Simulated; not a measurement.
Method: DFT PBE, scalar-relativistic, plane waves, PAW. All cells share a 420 eV cutoff and Γ-centred k meshes spaced at most about 0.3 Å⁻¹ (about 0.25 or finer for metals, 2π included). No spin polarisation.

All energies are static (0 K, no zero-point motion).

Two forms of Zn₃S₂O were relaxed alike.

A.

```
CELL_PARAMETERS angstrom
-1.84371 1.84371 7.57981
1.84371 -1.84371 7.57981
1.84371 1.84371 -7.57981
ATOMIC_POSITIONS crystal
Zn 0.68669 0.68669 0.00000
Zn 0.31331 0.31331 0.00000
Zn 0.00000 0.00000 0.00000
S 0.40650 0.90650 0.50000
S 0.09350 0.59350 0.50000
O 0.75000 0.25000 0.50000
```

B.

```
CELL_PARAMETERS angstrom
-1.74441 1.74441 7.65908
1.74441 -1.74441 7.65908
1.74441 1.74441 -7.65908
ATOMIC_POSITIONS crystal
Zn 0.86925 0.86925 0.00000
Zn 0.13075 0.13075 0.00000
Zn 0.50000 0.50000 0.00000
S 0.65343 0.65343 0.00000
S 0.34657 0.34657 0.00000
O 0.00000 0.00000 0.00000
```

Question: Which would you expect to be lower, and how large is the difference?

Answer: A is lower, by 256 meV/atom. A has S and O ordered on zinc blende sites, space group I-4m2 (No. 119), 17.2 Å³/atom and a gap of 1.11 eV on its mesh; B has S and O ordered on rock salt sites, space group I4/mmm (No. 139), 15.5 Å³/atom and no gap. Counting O or S atoms around Zn (for each partner element, those within 1.25 times its shortest distance or 1.15 times the sum of covalent radii, where it is the nearest in units of that sum or under 1.3; a slash parts the counts of unlike sites), A has Zn 4 and B has Zn 2/5. Both come from invented guesses.

No dispersion correction is applied, so the spacing and binding between layers, chains or molecules are poorly described (I4/mmm), and this can change margins and order among such cells. Kohn–Sham gaps at this level usually fall short of measured ones. The zero gap of I4/mmm may come from the functional, which often closes small gaps. Cells relaxed within their symmetry can be saddle points.
